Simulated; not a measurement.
EuF2, relaxed from a CdCl2-type start to space group Fm-3m (read at 0.02 Å)

Computed with an electronic-structure code (plane waves, PAW, 420 eV cutoff): PBE+U (U_eff = 6 eV on Eu 4f), scalar-relativistic, collinear spin, Γ-centred 8×8×8 mesh, 0.05 eV Gaussian smearing. The datasets are the program's generated set soft_2.

```
CELL_PARAMETERS angstrom
2.08734 1.20513 3.41354
-2.08734 1.20513 3.41354
0.00000 -2.41026 3.41354
ATOMIC_POSITIONS crystal
Eu 0.00000 0.00000 0.00000
F 0.24989 0.24989 0.24989
F 0.75011 0.75011 0.75011
```

The start was a prototype's sites filled with these elements; the Crystallography Open Database holds the compound in this structure.

Magnetic state: ferromagnetic, site spin moments Eu 6.79 μB.

Q: Which orbitals make up the states within about 0.6 eV of each band edge?

A: Valence edge: Eu 4f 98 %. Conduction edge: Eu 6s 81 %, F 2s 17 %. Shares are among the projected shells; the gap is 2.54 eV.

Density of states (tetrahedra, averaged over 0.3 eV; states/eV per cell of 3 atoms; energy in eV from the Fermi level; projections on Löwdin-orthogonalised atomic orbitals, summed over sites):

| E | total | F 2p | Eu 4f up | Eu 5d up | Eu 5d down | Eu 6s | F 2s |
| --- | --- | --- | --- | --- | --- | --- | --- |
| -6.70 | 2.8 | 2.4 | 0.0 | 0.2 | 0.1 | 0.1 | 0.0 |
| -6.40 | 8.0 | 6.9 | 0.0 | 0.5 | 0.3 | 0.1 | 0.0 |
| -6.10 | 7.7 | 6.9 | 0.1 | 0.2 | 0.3 | 0.1 | 0.0 |
| -5.80 | 4.9 | 4.5 | 0.1 | 0.1 | 0.1 | 0.0 | 0.0 |
| -5.50 | 8.6 | 8.2 | 0.1 | 0.1 | 0.1 | 0.0 | 0.0 |
| -5.20 | 7.5 | 7.3 | 0.1 | 0.0 | 0.0 | 0.0 | 0.0 |
| -4.90 | 0.0 | 0.0 | 0.0 | 0.0 | 0.0 | 0.0 | 0.0 |
| -4.60 | 0.0 | 0.0 | 0.0 | 0.0 | 0.0 | 0.0 | 0.0 |
| -4.30 | 0.0 | 0.0 | 0.0 | 0.0 | 0.0 | 0.0 | 0.0 |
| -4.00 | 0.0 | 0.0 | 0.0 | 0.0 | 0.0 | 0.0 | 0.0 |
| -3.70 | 0.0 | 0.0 | 0.0 | 0.0 | 0.0 | 0.0 | 0.0 |
| -3.40 | 0.0 | 0.0 | 0.0 | 0.0 | 0.0 | 0.0 | 0.0 |
| -3.10 | 0.0 | 0.0 | 0.0 | 0.0 | 0.0 | 0.0 | 0.0 |
| -2.80 | 0.0 | 0.0 | 0.0 | 0.0 | 0.0 | 0.0 | 0.0 |
| -2.50 | 0.0 | 0.0 | 0.0 | 0.0 | 0.0 | 0.0 | 0.0 |
| -2.20 | 0.0 | 0.0 | 0.0 | 0.0 | 0.0 | 0.0 | 0.0 |
| -1.90 | 0.0 | 0.0 | 0.0 | 0.0 | 0.0 | 0.0 | 0.0 |
| -1.60 | 15.0 | 0.1 | 14.8 | 0.0 | 0.0 | 0.0 | 0.0 |
| -1.30 | 8.3 | 0.3 | 8.0 | 0.0 | 0.0 | 0.0 | 0.0 |
| -1.00 | 0.0 | 0.0 | 0.0 | 0.0 | 0.0 | 0.0 | 0.0 |
| -0.70 | 0.0 | 0.0 | 0.0 | 0.0 | 0.0 | 0.0 | 0.0 |
| -0.40 | 0.0 | 0.0 | 0.0 | 0.0 | 0.0 | 0.0 | 0.0 |
| -0.10 | 0.0 | 0.0 | 0.0 | 0.0 | 0.0 | 0.0 | 0.0 |
| 0.20 | 0.0 | 0.0 | 0.0 | 0.0 | 0.0 | 0.0 | 0.0 |
| 0.50 | 0.0 | 0.0 | 0.0 | 0.0 | 0.0 | 0.0 | 0.0 |
| 0.80 | 0.0 | 0.0 | 0.0 | 0.0 | 0.0 | 0.0 | 0.0 |
| 1.10 | 0.0 | 0.0 | 0.0 | 0.0 | 0.0 | 0.0 | 0.0 |
| 1.40 | 0.0 | 0.0 | 0.0 | 0.0 | 0.0 | 0.0 | 0.0 |
| 1.70 | 0.1 | 0.0 | 0.0 | 0.0 | 0.0 | 0.0 | 0.0 |
| 2.00 | 0.1 | 0.0 | 0.0 | 0.0 | 0.0 | 0.1 | 0.0 |
| 2.30 | 0.2 | 0.0 | 0.0 | 0.0 | 0.0 | 0.1 | 0.0 |
| 2.60 | 0.5 | 0.1 | 0.0 | 0.3 | 0.0 | 0.1 | 0.0 |
| 2.90 | 1.4 | 0.2 | 0.0 | 0.9 | 0.0 | 0.2 | 0.0 |
| 3.20 | 1.9 | 0.2 | 0.0 | 0.8 | 0.6 | 0.2 | 0.0 |
| 3.50 | 1.6 | 0.1 | 0.0 | 0.3 | 0.9 | 0.2 | 0.0 |
| 3.80 | 0.9 | 0.0 | 0.0 | 0.2 | 0.4 | 0.1 | 0.0 |
| 4.10 | 1.5 | 0.0 | 0.0 | 1.2 | 0.1 | 0.1 | 0.0 |

Formal charges Eu²⁺, F⁻ leave Eu²⁺ with an open 4f⁷ shell. A part-filled shell gives a gap only if something splits it: here on each such atom exchange fills one spin channel and leaves the other empty, so the half-filled shell acts almost as a closed one, and the gap is 2.54 eV.

Hund's first rule gives Eu²⁺ with 7 f electrons 7 unpaired spins, a spin moment of 7 μB; the run has 6.79 μB on Eu (atomic spheres) and 7.02 f electrons on orthogonalised orbitals. The moment is close to the ion's, so in this run the shell is localised and nearly fully polarised.

Spin–orbit coupling, which matters for such heavy elements, is left out. The run wasn't fully tested for a lower electronic state. Site moments are of spin, integrated over atomic spheres. The moments were started parallel, and the real magnetic order may be another. The relaxed cell is 6 % larger in volume than the cell of this structure in the Crystallography Open Database (16.23 Å³/atom, 1963).

The run behind this (3 atoms in its input, 2 SCF iterations) took 29 s of wall time on 2 threads of Arm Neoverse V1, with a peak memory of 0.68 GiB. Command: `dft run input.yaml --threads 2 --pin off --max-ram 2662MiB --backend cpu --events-out ev --progress --plain --runs-dir out`. The host was shared, and the program was a development build.
